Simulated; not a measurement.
Level of theory: DFT PBE, scalar-relativistic, plane waves, PAW. All cells share a 420 eV cutoff and Γ-centred k meshes spaced at most about 0.3 Å⁻¹ (about 0.25 or finer for metals, 2π included). No spin polarisation in the final relaxations.

Each of these unrelaxed guesses is relaxed in cell and atoms within its symmetry. A guess keeps its type if space group and coordination stay and the shape of the cell changes little (axis ratios within about 15 %, angles within 6°); the volume may change.

1. Be2SbP3

```
Be Sb P
1.0
     2.67531   -3.82058    0.00000
     2.67531    3.82058    0.00000
     0.00000    0.00000    6.04887
Be Sb P
2 1 3
Direct
  0.34575 0.65425 0.93653
  0.65425 0.34575 0.93653
  0.00000 0.00000 0.56040
  0.00000 0.00000 0.21113
  0.64342 0.64342 0.02199
  0.35658 0.35658 0.02199
```

2. Zn3SO2

```
Zn S O
1.0
     3.43143    0.00000    0.00000
    -1.71571    2.97170    0.00000
     0.00000    0.00000    8.40525
Zn S O
3 1 2
Direct
  0.66667 0.33333 0.33333
  0.33333 0.66667 0.66667
  0.00000 0.00000 0.00000
  0.00000 0.00000 0.50000
  0.66667 0.33333 0.83333
  0.33333 0.66667 0.16667
```

Problem. Which keep their type?

Solution. Guess 2 keeps its type.

| guess | kept | start group | end group | V start (Å³/atom) | V end | b/a and c/a, end over start | nearest neighbours start | nearest neighbours end |
| --- | --- | --- | --- | --- | --- | --- | --- | --- |
| 1 | no | Cmm2 | Cmm2 | 20.6 | 27.2 | 0.74, 1.07 | Be 2, P 3, Sb 1 | Be 5, P 4/5, Sb 4 |
| 2 | yes | P-3m1 | P-3m1 | 14.3 | 12.2 | 1.00, 0.99 | O 6, S 6, Zn 6 | O 6, S 6, Zn 6 |

Neighbours count within 15 % of an atom's shortest distance; end groups are read at 0.02 Å (0.05 Å in metals).

No dispersion correction is applied, so the spacing and binding between layers, chains or molecules are poorly described (Be2SbP3 Cmm2). Spin–orbit coupling, which can matter for Sb, is left out. Cells relaxed within their symmetry can be saddle points.

In counts of neighbours, a slash parts the counts of unlike sites.

Timing: of two of the runs behind this (PBE cell relaxation; inputs of 6 atoms), the shorter needed 34 s of wall time and the longer 96 s, on one thread of Arm Neoverse V2 or Intel Xeon 6975P-C (Granite Rapids). Launch command: `dft run input.yaml --threads 1 --pin off --max-ram 2560MiB --backend cpu --events-out ev --progress --plain --runs-dir out`. The hosts were shared, and the program was a development build.
